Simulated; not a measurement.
An input:

```yaml
crystal:
  lattice:
    - [0.0, 3.4681188048, 3.4681188048]
    - [3.4681188048, 0.0, 3.4681188048]
    - [3.4681188048, 3.4681188048, 0.0]
  atoms:
    - { symbol: Pb, position: [0.125, 0.125, 0.125] }
    - { symbol: Pb, position: [0.875, 0.875, 0.875] }
hamiltonian:
  xc: blyp
  pseudopotentials:
    kind: paw
    paw:
      Pb: "pseudopotentials/Pb.paw"
basis:
  ecutwfc: 420
  fft_grid_basis: typed
kpoints:
  mp_grid: { grid: [9, 9, 9], shift: [0, 0, 0] }
magnetization:
  spin_polarized: false
scf:
  occupations: { method: fermi_dirac, width: 0.1 }
  lower_state_search: "off"
output:
  stress: true
```

and its output:

```
Engine: dft, aarch64-unknown-linux-gnu
Pseudopotentials: kind: paw
Pseudopotential: Pb, paw, valence charge 14, recommended cutoff 420 eV (normal) 
Functional definition: BLYP
  parameter beta = 0.0042
  parameter a = 0.04918
  parameter b = 0.132
  parameter c = 0.2533
  parameter d = 0.349
  exchange = b88_x(beta = beta)
  correlation = lyp_c(a = a, b = b, c = c, d = d)
Crystal: 2 atoms, lattice volume = 83.428 Å³
Basis set: ecut = 420 eV, 1639 PW (Γ), exchange–correlation on 72×72×72 points (8 copies of the dense FFT grid, shifted against one another)
Bands: 18, of which v1, the nominal top of the filled ones, is band 14 counted from 1 (13 counted from 0)
Symmetry: 48 space group operations
Space group: Fd-3m (ITA 227), of the structure as read, at distance tolerance 4.4e-5 Å
k-points: 35 of 729
Non-local potential: Pb, projectors of the file, l = 0: 2, l = 1: 2, l = 2: 2, l = 3: 2
PAW form: soft (Blöchl's): semilocal exchange-correlation on the pseudo side does not see the compensation charge
PAW frozen core: Pb, regenerated for the run's functional, and the local potential with it (the file was generated under x = pbe(κ = 0.804, μ = 0.2195149727645171), c = pbe(β = 0.06672455060314922))
PAW one-centre angular grid: Pb, 590 points (default); XC on 64 Gauss nodes
Initial density: superposition of atomic densities (neutral atoms: chi_scale 0, normalization atom), corrected by the library's trained network
Initial wavefunctions: pseudopotential atomic-orbital guess
Functional: x = b88, c = lyp
SCF iter   1: F=—  HF=-23869.064294 eV  |F-HF|=—  |Δ(HF+E_count)|=         —  Δρ=3.80e-3  dr2=7.20e-3  ethr=1.77e-3  ⟨swp⟩=6.0  Hψ=3348  notcnv=0
SCF iter   2: F=—  HF=-23869.060558 eV  |F-HF|=—  |Δ(HF+E_count)|=   3.74e-3  Δρ=1.21e-3  dr2=8.09e-4  ethr=2.57e-5  ⟨swp⟩=2.2  Hψ=1341  notcnv=0
SCF iter   3: F=—  HF=-23869.060503 eV  |F-HF|=—  |Δ(HF+E_count)|=   5.43e-5  Δρ=1.98e-4  dr2=2.13e-5  ethr=2.89e-6  ⟨swp⟩=3.0  Hψ=1138  notcnv=0
SCF iter   4: F=—  HF=-23869.060525 eV  |F-HF|=—  |Δ(HF+E_count)|=   2.12e-5  Δρ=3.74e-5  dr2=6.75e-7  ethr=7.61e-8  ⟨swp⟩=2.0  Hψ=769  notcnv=0
iter 5 did not close the SCF: its close was put off for the readings that it lacked (scf_convergence_deferred on its scf_iter line)
SCF iter   5: F=-23869.060526 eV  HF=-23869.060526 eV  |F-HF|=3.75e-10  |Δ(HF+E_count)|=   1.25e-6  Δρ=5.19e-6  dr2=1.60e-8  ethr=2.41e-9  ⟨swp⟩=3.0  Hψ=1158  notcnv=0
SCF iter   6: F=-23869.060526 eV  HF=-23869.060526 eV  |F-HF|=1.14e-9  |Δ(HF+E_count)|=   7.42e-9  Δρ=1.43e-6  dr2=1.41e-9  ethr=5.72e-11  ⟨swp⟩=2.5  Hψ=2066  notcnv=0
SCF 1 converged in 6 iterations: F = -23869.060526 eV  dr2 = 1.41e-9
SCF converged after 6 iterations
Free energy (F): -23869.060526 eV
Harris-Foulkes:  -23869.060526 eV  (|F-HF|=1.14e-9)
Internal energy: -23869.042353 eV  (E = F + TS)
E sigma→0 (E₀):  -23869.051439 eV
Entropy (-TS):   -0.018173 eV (-9.087 meV/atom)
Fermi energy:    7.180442 eV
--- Per-component energies (eV) ---
  E_band       = -176.181469
  E_kinetic    = 581.978343
  E_local      = -2760.126547  (includes V_loc(G=0)·N_el)
  E_nonlocal   = 694.468412
  E_hartree    = 1117.904861
  E_xc         = -435.472579
  E_vxc        = -257.713205  (∫ρ·V_xc dr)
  E_paw        = -20875.697144  (= ΣΔE_a)
  E_vpaw       = -670.600510  (= ΣTr[D̂ρ^β])
  E_aug_tail   = 0.000095  (compensation charges beyond the density's cutoff)
  E_ewald      = -2191.869043
  E_core_change = -0.228752  (= ΣΔE_core)
  E_smearing   = -0.018173  (= −TS)
  E_closure    = -0.000000  (closes the sum)
  Σ components = -23869.060526   (vs F -23869.060526, Δ=0.00e0)
--- Stress (GPa, compression-positive) ---
        3.588154      -0.000000      -0.000000
       -0.000000       3.588154       0.000000
        0.000000       0.000000       3.588154
  P = ⅓ Tr σ = 3.5882 GPa (35.882 kbar)
```

Timing: the BLYP equation of state behind this (2 atoms in its input) took 1.9 s of wall time on 2 threads (processor not recorded). The program was a development build.
